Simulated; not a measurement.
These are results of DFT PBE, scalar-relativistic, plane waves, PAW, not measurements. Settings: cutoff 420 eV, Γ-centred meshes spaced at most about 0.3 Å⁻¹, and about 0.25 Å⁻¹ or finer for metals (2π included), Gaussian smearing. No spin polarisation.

Each guess is relaxed in cell and atoms at zero pressure, on a coarse mesh first where it starts far from rest and then on a converged one. The steps can't lower the symmetry of the start, but it can rise. Energies are static (0 K, no zero-point motion).

Two unrelaxed guesses for TiAl₂N₃:

A. (collinear spin from parallel moments)

```
CELL_PARAMETERS angstrom
3.32186 0.00000 0.00000
-1.66093 2.87682 0.00000
0.00000 0.00000 15.98067
ATOMIC_POSITIONS crystal
Ti 0.66667 0.33333 0.83310
Ti 0.33333 0.66667 0.33310
Al 0.66667 0.33333 0.16643
Al 0.66667 0.33333 0.49976
Al 0.33333 0.66667 0.66643
Al 0.33333 0.66667 0.99976
N 0.66667 0.33333 0.29357
N 0.66667 0.33333 0.62690
N 0.66667 0.33333 0.96024
N 0.33333 0.66667 0.12690
N 0.33333 0.66667 0.46024
N 0.33333 0.66667 0.79357
```

B. (collinear spin from parallel moments)

```
CELL_PARAMETERS angstrom
3.30180 0.00000 0.00000
-1.65090 2.85944 0.00000
0.00000 0.00000 8.08773
ATOMIC_POSITIONS crystal
Ti 0.00000 0.00000 0.00000
Al 0.66667 0.33333 0.33333
Al 0.33333 0.66667 0.66667
N 0.33333 0.66667 0.16667
N 0.00000 0.00000 0.50000
N 0.66667 0.33333 0.83333
```

**Question.** Where do they end, and which end is lower?

**Answer.** B ends lower, by 29 meV/atom. A: P6_3mc at 12.7 Å³/atom → P6_3mc at 11.2 Å³/atom; B: P-3m1 at 12.7 Å³/atom → P-3m1 at 8.9 Å³/atom. Counting N atoms around Al and Ti (those within 1.25 times the shortest such distance or 1.15 times the sum of covalent radii), the end of A has Ti 4, Al 4 and the end of B has Ti 6, Al 6. End of A. Conventional cell: a = 3.164 Å, c = 15.566 Å. Around Ti lie 4 N at 1.97–2.07 Å; around Al on its first site lie 4 N at 1.91–1.92 Å; N on its first site has 1 Al at 1.92 Å and 3 Ti at 1.97 Å; 3 more sites not described. End of B. Conventional cell: a = 2.906 Å, c = 7.266 Å. Ti has 6 N at 2.13 Å, 6 Ti at 2.91 Å and 6 Al at 2.97 Å; Al is surrounded by 6 N at 2.03–2.05 Å, 9 Al at 2.89–2.91 Å and 3 Ti at 2.97 Å; around N on a site of symmetry 3m lie 3 Al at 2.03 Å and 3 Ti at 2.13 Å; 1 more site not described.

Ends held by symmetry can be saddle points. The k mesh leaves some 4 meV/atom of noise in the energy of each metallic cell.
